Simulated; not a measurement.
Single sheet of Ta$_{2}$N (a trial structure of the M2X type):

```
Ta N
1.0
     3.07011    0.00000    0.00000
    -1.53506    2.65879    0.00000
     0.00000    0.00000   30.00000
Ta N
2 1
Direct
  0.33333 0.66667 0.53931
  0.66667 0.33333 0.46069
  0.00000 0.00000 0.50000
```

The calculation used an electronic-structure code, DFT PBE+D3(BJ), scalar-relativistic, plane waves, PAW. Cutoff 420 eV; k points 18×18×1 on the computed 6-atom cell (Γ-centred); Gaussian smearing, width 0.10 eV; no spin polarisation. The sheet is isolated along c (Coulomb cut-off).

Two copies are stacked at this cell; shifts count in fractions of a and b, turns are about the origin, and heights relax. Binding counts from two free sheets, negative where bound; one atom of each layer keeps its place in the plane.

(1) Order the stackings from most to least strongly bound.
A. Upper layer shifted by (0, 0)
B. Upper layer turned by 180 degrees and shifted by (0.333, 0.667)
C. Upper layer turned by 180 degrees and shifted by (0.5, 0)
D. Upper layer shifted by (0.333, 0.667)
E. Upper layer shifted by (0.667, 0.333)
F. Upper layer turned by 180 degrees and shifted by (0, 0)
G. Upper layer shifted by (0.5, 0)
H. Upper layer turned by 180 degrees and shifted by (0.667, 0.333)

Spin–orbit coupling is left out, which can shift energies with elements as heavy as these. Spin polarisation was left out, and a magnetic state may lie lower.

Answers

(1) A (-462.5 meV/Å²), H (-433.0 meV/Å²), B (-433.0 meV/Å²), C (-415.1 meV/Å²), D (-401.7 meV/Å²), G (-367.8 meV/Å²), F (-239.9 meV/Å²), E (-236.5 meV/Å²).

Wall times, where recorded: PBE+D3(BJ) cell relaxation (3 atoms), 55 s on one thread of Arm Neoverse V2; PBE+D3(BJ) relaxation (8 runs, 6 atoms), 92 s to 4.5 min each on 2 threads of Intel Xeon 6975P-C (Granite Rapids). Launch command of the longest: `dft run input.yaml --threads 2 --pin off --max-ram 5120MiB --backend cpu --events-out ev --progress --plain --runs-dir out`. The times give a sense of scale, and aren't a controlled comparison. The hosts were shared, and the program was a development build.
